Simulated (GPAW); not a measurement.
A run of GPAW 26.7.0:

Contents of run.py:

```python
from ase.dft.bandgap import bandgap
from ase.io import read, write
from ase.units import GPa
from gpaw import GPAW, PW

atoms = read('POSCAR')
atoms.set_initial_magnetic_moments([-0.45, 0.0])

calc = GPAW(mode=PW(600),
            xc='PBE',
            kpts={'size': (6, 6, 6), 'gamma': True},
            occupations={'name': 'methfessel-paxton', 'order': 0, 'width': 0.05},
            setups={'Cu': ':d,8.0'},
            nbands=19,
            convergence={'density': 1e-05, 'energy': 1e-05},
            maxiter=150,
            txt='gpaw.txt')
atoms.calc = calc
energy = atoms.get_potential_energy()
forces = atoms.get_forces()
stress = atoms.get_stress()
calc.write('gs.gpw')
write('result.traj', atoms)
print(f'Energy: {energy:.6f} eV')
print('Forces (eV/A):')
print(forces.round(4))
print('Stress (GPa):', (stress / GPa).round(3))
print('Moments:', calc.get_magnetic_moments().round(3))
print('Fermi level:', round(calc.get_fermi_level(), 4), 'eV')
print(f'Gap: {bandgap(calc)[0]:.4f} eV, direct: {bandgap(calc, direct=True)[0]:.4f} eV')
```

File POSCAR:

```
CuTe
1.0
    3.4753036400      0.0000000000      0.0000000000
    0.0000000000      3.4753036400      0.0000000000
    0.0000000000      0.0000000000      3.4753036400
Cu Te
1 1
Direct
    0.0000000000      0.0000000000      0.0000000000
    0.5000000000      0.5000000000      0.5000000000
```

Potentials or basis: GPAW PAW data sets (gpaw-data 1.2.1), pw.

Launch:

```console
$ OMP_NUM_THREADS=1 python run.py
```

Hardware: 1 thread of Intel(R) Xeon(R) 6975P-C (Granite Rapids), with other jobs on the host.

Estimate the wall time of this run.

Wall time 9.3 s on 1 thread of Intel(R) Xeon(R) 6975P-C (Granite Rapids), with other jobs on the host, peak memory 0.17 GiB. Counts: scf iterations 12, plane waves 1418, bands 19, k points 20.
